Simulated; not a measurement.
## Li3H: from a trial structure to a relaxed crystal

Computed with DFT PBE, scalar-relativistic, plane waves, PAW. Cutoff 420 eV, Γ-centred k mesh, Gaussian smearing, no spin polarisation in the final step.

The start puts Li3H on the sites of a reported ReO3 cell (P6_322, No. 182), with H in place of Re, Li in place of O, at a guessed volume.

```
CELL_PARAMETERS angstrom
5.07430 0.00000 0.00000
-2.53715 4.39448 0.00000
0.00000 0.00000 4.68913
ATOMIC_POSITIONS crystal
Li 0.33330 0.00000 0.00000
Li 0.33330 0.33330 0.50000
Li 0.00000 0.33330 0.00000
Li 0.66670 0.00000 0.50000
Li 0.66670 0.66670 0.00000
Li 0.00000 0.66670 0.50000
H 0.33333 0.66667 0.25000
H 0.66667 0.33333 0.75000
```

Cell and atoms relax at zero pressure; the relaxation can't lower the symmetry of the start.

Energies over the elements count from the elements' standard structures at the same level (H₂ as a molecule), with no empirical corrections.

Q: What does it relax into?

A: It keeps P6_322 (No. 182). Conventional cell: a = 5.090 Å, c = 4.851 Å. Li has 2 H at 2.05 Å; around H lie 6 Li at 2.05 Å.

```xyz
8
Lattice="5.0905 0.0000 0.0000 -2.5452 4.4085 0.0000 0.0000 0.0000 4.8514" Properties=species:S:1:pos:R:3 pbc="T T T"
Li    1.7803    0.0000    0.0000
Li    0.8902    1.5418    2.4257
Li   -0.8902    1.5418    0.0000
Li    3.3101    0.0000    2.4257
Li    1.6551    2.8667    0.0000
Li   -1.6551    2.8667    2.4257
H     0.0000    2.9390    1.2129
H     2.5452    1.4695    3.6386
```

Q: What are its volume, energy, density and gap?

A: The volume per atom is 13.61 Å³ and the density is 0.67 g/cm³. The energy over the elements is -0.10 eV/atom and the gap on the 12×12×8 mesh is 0 eV (a metal).

The final run used a 12×12×8 mesh on its 8-atom cell and 0.10 eV smearing. The k mesh leaves about 4 meV/atom of noise in metals. Symmetry constrained the relaxation, so the result can be a saddle point.

Cost: 2 runs of about 1.6 core-minutes in all, on Arm Neoverse V1 (shared hosts).